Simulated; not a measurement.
These are results of DFT PBE, scalar-relativistic, plane waves, PAW, not measurements. All cells share a 420 eV cutoff and Γ-centred k meshes spaced at most about 0.3 Å⁻¹ (about 0.25 or finer for metals, 2π included). Collinear spin in cells that started with moments and kept them past the coarse steps, no spin elsewhere.

All energies are static (0 K, no zero-point motion). All come from trial cells, and lower structures may exist.

Question: Which of these relaxed structures of Mn2C is the lowest in energy?
1. Space group Fm-3m (No. 225), cubic, a = 4.906 Å. Mn has 4 C at 2.12 Å and 6 Mn at 2.45 Å; around C lie 8 Mn at 2.12 Å.
2. Space group P4/mmm (No. 123), tetragonal, a = 3.424 Å, c = 2.544 Å. Around Mn lie 4 C at 2.13 Å and 6 Mn at 2.42–2.54 Å; around C lie 8 Mn at 2.13 Å and 2 C at 2.54 Å.

Answer: 1. It has the anti-fluorite type, space group Fm-3m (No. 225); the next, 2, with space group P4/mmm (No. 123), lies 210 meV/atom higher. Largest moments: 1 2.0 μB, 2 2.0 μB. Counting C atoms around Mn (those within 1.25 times the shortest such distance or 1.15 times the sum of covalent radii), the lowest and the next both have Mn 4. Even the lowest lies +0.19 eV/atom against the elements.

The magnetic state reached may not be the lowest. Cells relaxed within their symmetry can be saddle points. Some candidate types were left out of the draw beforehand, so a known form may be missing.

Cost: of two of the runs behind this (PBE cell relaxation; inputs of 3 atoms), the shorter took 42 s of wall time and the longer 2.7 min, on one thread of Intel Xeon Platinum 8488C (Sapphire Rapids). Launch command: `dft run input.yaml --threads 1 --pin off --max-ram 2560MiB --backend cpu --events-out ev --progress --plain --runs-dir out`. The hosts were shared with other jobs. The program was a development build.
